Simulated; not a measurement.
# Formation energy of KAcTe2 in the NaFeO2-type structure

Level of theory: DFT, r²SCAN, scalar-relativistic, no spin polarisation; plane waves to 600 eV with PAW datasets, 6×6×6 k-mesh, Gaussian smearing of 0.05 eV. The datasets are the program's generated set soft_2.

The cell came from substitution into a structure type; whether the compound takes it is for experiment to say.

Symmetry: R-3m, No. 166, trigonal system. The conventional cell has a = 4.847 Å, b = 4.847 Å, c = 24.597 Å, α = 90.00°, β = 90.00°, γ = 120.00°. K (site symmetry -3m) has 6 Te at 3.59 Å as nearest neighbours. Around Ac (site symmetry -3m) lie 6 Te at 3.35 Å. Te (site symmetry 3m) is surrounded by 3 Ac at 3.35 Å and 3 K at 3.59 Å. (Neighbours are counted to 15 % beyond the shortest distance.)

The elements were computed in their standard states with the same datasets, cutoff and functional (metals past bismuth relaxed, though not below 94.5 % of their measured volumes, the rest of the way estimated from pressure and bulk modulus). Absolute energies hang on the potentials; compare differences alone.

Energy of the relaxed cell (4 atoms, smearing extrapolated to zero): -31581.979 eV. Elements, in eV/atom: K -1542.477, Ac -16042.717, Te -6994.823.

Task: What is the formation energy?

Result: [-31581.979 − (1 × -1542.477 + 1 × -16042.717 + 2 × -6994.823)] / 4 = -1.78 eV/atom, or -172 kJ per mole of atoms.

The value is for 0 K, without zero-point energy. A negative value shows stability against the elements alone, not against other compounds or structures.

Bader charges against formal ones: K +0.81 (+1), Ac +1.94 (+3), Te −1.37 (−2). The cations give up 69 % of the formal charge; Bader charges stay under formal ones because the anions' density reaches into the cations' basins.

Formal charges K⁺, Ac³⁺, Te²⁻ balance and leave closed shells on every ion, so a band insulator is expected, and the gap is 2.25 eV.

Semilocal functionals underestimate band gaps, commonly by a third or more. These numbers lack spin–orbit coupling.

Wall time of the runs with 4 atoms in the input, where recorded: r2SCAN fixed-volume relaxation (5 runs), 60 to 74 s each; r2SCAN single point, 66 s. They ran on 4 threads (processor not recorded). The times give a sense of scale, and aren't a controlled comparison. The program was a development build.
